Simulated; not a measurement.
## Relaxing ytterbium (omega (AlB2-type))

Theory: DFT, revPBE, plane waves (420 eV) with PAW, scalar-relativistic. (PAW data from PBE, frozen cores regenerated.)

k-point mesh 6×6×8, Fermi-Dirac smearing 0.1 eV, no spin polarisation. Cell and atoms relax.

Starting structure:

```yaml
crystal:
  lattice:
    - [6.1559491183, 0.0, 0.0]
    - [-3.0779745591, 5.3312083209, 0.0]
    - [0.0, 0.0, 3.7735968095]
  atoms:
    - { symbol: Yb, position: [0.0, 0.0, 0.0] }
    - { symbol: Yb, position: [0.3333333333, 0.6666666667, 0.5] }
    - { symbol: Yb, position: [0.6666666667, 0.3333333333, 0.5] }
hamiltonian:
  xc: revpbe
  pseudopotentials:
    kind: paw
    paw:
      Yb: "pseudopotentials/Yb.paw"
basis:
  ecutwfc: 420
  fft_grid_basis: typed
kpoints:
  mp_grid: { grid: [6, 6, 8], shift: [0, 0, 0] }
magnetization:
  spin_polarized: false
scf:
  occupations: { method: fermi_dirac, width: 0.1 }
relax:
  max_steps: 60
  f_tol: 0.01
  cell: {}
```

Problem. What cell does the relaxation end in?

Solution. P6/mmm with a = 6.030 Å, c = 3.604 Å (c/a = 0.598); 37.84 Å³ per atom against 41.28 at the start (-8.3 %).

Problem. How much energy does the relaxation gain?

Solution. 13.6 meV per atom.

Time and hardware: the revPBE relaxation behind this (3 atoms in its input) took 33 s of wall time on 2 threads (processor not recorded). The program was a development build.
